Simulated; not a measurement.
An ordered 8-atom cell of AlBSb2 on the zincblende lattice, 8 atoms and 72 valence electrons in a cell of about 187 Å³, was run 7 times in a PAW code, each time on 4 threads of Arm Neoverse V1, on a shared host. The times are single readings and vary with the host's load.

```
                  run  k mesh  irreducible k  cutoff (eV)  plane waves  bands  SCF iterations  wall time  peak host memory (GiB)
      relaxation, PBE   6×6×6             30          420         3691     44              45       35 s                    0.57
   relaxation, r2SCAN   6×6×6             30          500         4797     44              35          ?                       ?
           bands, PBE   6×6×6             30          420         3651     42               8       16 s                    0.71
 single point, r2SCAN   6×6×6             30          500         4797     42               7          ?                       ?
  single point, HSE06   4×4×4             13          420         3651     42              16          ?                       ?
single point, PBE+SOC   6×6×6             30          420         3651     84               9       71 s                     1.9
   single point, PBE0   4×4×4             13          420         3651     42              16    3.9 min                     3.5
```

**Question.** Estimate the missing times and memories.

**Answer.**

| run | wall time | peak host memory (GiB) |
| --- | --- | --- |
| single point, HSE06 | 3.8 min | 3.5 |
| relaxation, r2SCAN | 65 s | 1.1 |
| single point, r2SCAN | 18 s | 1.1 |

Only the levels marked +SOC include spin-orbit coupling.
